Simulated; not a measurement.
# A plane-wave run on NaLuSe₂

Input file of the program:

```yaml
crystal:
  lattice:
    - [4.105911, 0.0, 0.0]
    - [-2.052955, 3.555824, 0.0]
    - [-2.052955, 1.185275, 7.305452]
  atoms:
    - { symbol: Na, position: [0.0, 0.0, 0.0] }
    - { symbol: Lu, position: [0.5, 0.5, 0.5] }
    - { symbol: Se, position: [0.2401, 0.7599, 0.7203] }
    - { symbol: Se, position: [0.7599, 0.2401, 0.2797] }
  symmetry: { tolerance: 0.0003 }
kpoints:
  mp_grid: { grid: [6, 6, 6], shift: [0, 0, 0] }
  band_path:
    path:
      - [0.0, 0.0, 0.0]
      - [0.0, 0.0, 0.5]
      - [0.63156866, -0.31578433, 0.18421567]
      - [0.68421567, -0.36843134, -0.18421567]
      - [0.5, 0.0, 0.0]
      - [0.0, 0.0, 0.0]
      - [0.68421567, -0.34210784, -0.34210784]
      - [0.65789216, -0.34210784, 0.0]
      - [0.5, -0.5, 0.0]
      - [0.0, 0.0, 0.0]
    npoints: 6
magnetization:
  noncollinear: true
  spin_orbit: true
scf:
  occupations: { method: fermi_dirac }
  lower_state_search: "off"
  max_iter: 200
hamiltonian:
  pseudopotentials: { kind: paw_fr }
  xc: r2scan
basis:
  ecutwfc: 500
  fft_grid_basis: typed
output:
  forces: true
  stress: true
  eigenvalues: true
  bader: true
  populations: true
  elf: true
  write_potential: true
  volumetric_format: npy
  dos:
    e_range: [-12, 8]
    de: 0.05
    projected: { site_lists: { Lu: [Lu], Na: [Na], Se: [Se] } }
    method: { smearing: { sigma: 0.1, scheme: gaussian } }
checkpoint:
  read: saved_state
```

The saved state is an earlier solution for the same cell, perhaps on another mesh. The state carries no moments; the state need not be the lowest.

Parts of the output:

```
SCF iter   1: F=-27164.7483 eV  Δρ=4.47e-3  dr2=5.50e-3  dr2_τ=7.83e-4  dr2_m=0.00e0 (ungated)  |M|=0.00e0 ∫|m|=0.00e0 μB
SCF iter   2: F=-27164.7527 eV  Δρ=3.16e-3  dr2=1.92e-3  dr2_τ=2.82e-4  dr2_m=0.00e0 (ungated)  |M|=0.00e0 ∫|m|=0.00e0 μB
SCF iter   3: F=-27164.7538 eV  Δρ=1.30e-3  dr2=3.08e-4  dr2_τ=5.42e-5  dr2_m=0.00e0 (ungated)  |M|=0.00e0 ∫|m|=0.00e0 μB
SCF iter   4: F=-27164.7539 eV  Δρ=4.20e-4  dr2=5.85e-5  dr2_τ=5.20e-6  dr2_m=0.00e0 (ungated)  |M|=0.00e0 ∫|m|=0.00e0 μB
SCF iter   5: F=-27164.7541 eV  Δρ=9.30e-5  dr2=9.87e-6  dr2_τ=1.15e-7  dr2_m=0.00e0 (ungated)  |M|=0.00e0 ∫|m|=0.00e0 μB
SCF iter   6: F=-27164.7541 eV  Δρ=4.31e-5  dr2=1.69e-6  dr2_τ=3.79e-8  dr2_m=0.00e0 (ungated)  |M|=0.00e0 ∫|m|=0.00e0 μB
SCF iter   7: F=-27164.7541 eV  Δρ=1.20e-5  dr2=1.01e-7  dr2_τ=4.77e-9  dr2_m=0.00e0 (ungated)  |M|=0.00e0 ∫|m|=0.00e0 μB
SCF iter   8: F=-27164.7541 eV  Δρ=2.75e-6  dr2=6.05e-9  dr2_τ=2.21e-10  dr2_m=0.00e0 (ungated)  |M|=0.00e0 ∫|m|=0.00e0 μB
Magnetization: |M| = 0.0000 μB,  M = (+0.0000, +0.0000, +0.0000) μB
Absolute magnetization: 0.0000 μB (∫|m|)
  site 0: m = (+0.0000, +0.0000, +0.0000) μB, |m| = 0.0000 μB  (R = 1.29 Å)
  site 1: m = (+0.0000, +0.0000, +0.0000) μB, |m| = 0.0000 μB  (R = 1.18 Å)
  site 2: m = (+0.0000, +0.0000, +0.0000) μB, |m| = 0.0000 μB  (R = 1.18 Å)
  site 3: m = (+0.0000, +0.0000, +0.0000) μB, |m| = 0.0000 μB  (R = 1.18 Å)
Free energy (F): -27164.7541 eV
Harris-Foulkes:  -27164.7541 eV  (|F-HF|=4.08e-9)
Internal energy: -27164.7541 eV  (E = F + TS)
E sigma→0 (E₀):  -27164.7541 eV
Entropy (-TS):    0.0000 eV (-0.001 meV/atom)
Fermi energy:    8.1826 eV
--- Per-component energies (eV) ---
  E_band       = -1140.7517
  E_kinetic    = 776.8334
  E_local      = -14728.5173  (includes V_loc(G=0)·N_el)
  E_nonlocal   = -507.0428
  E_hartree    = 6560.3414
  E_xc         = -449.2563
  E_vxc        = -560.4546  (∫ρ·V_xc dr)
  E_paw        = -11468.7320  (= ΣΔE_a)
  E_vpaw       = 726.4977  (= ΣTr[D̂ρ^β])
  E_aug_tail   = -0.0004  (compensation charges beyond the density's cutoff)
  E_vtau       = 31.2475  (kinetic-family band-sum trace: ∫τ·v_τ [+ j·A + Jᵃ·Aᵃ] dr)
  E_ewald      = -7345.5309
  E_core_change = -2.8492  (= ΣΔE_core)
  E_smearing   =  0.0000  (= −TS)
--- Forces (eV/Å), atoms counted from 1 ---
  atom   1  Na     0.0000     0.0000     0.0000
  atom   2  Lu     0.0000     0.0000     0.0000
  atom   3  Se     0.0000     0.0000    -0.2087
  atom   4  Se     0.0000     0.0000     0.2087
--- Stress (GPa, compression-positive) ---
       -2.8501       0.0000       0.0000
        0.0000      -2.8501       0.0000
        0.0000       0.0000      -4.2456
  P = ⅓ Tr σ = -3.3152 GPa (-33.152 kbar)
```

Origin: a known structure type with other elements, at an estimated volume, so it need not be a known compound.

The run behind this (4 atoms in its input) took 70 s (wall time) on 2 threads (processor not recorded). The program was a development build.
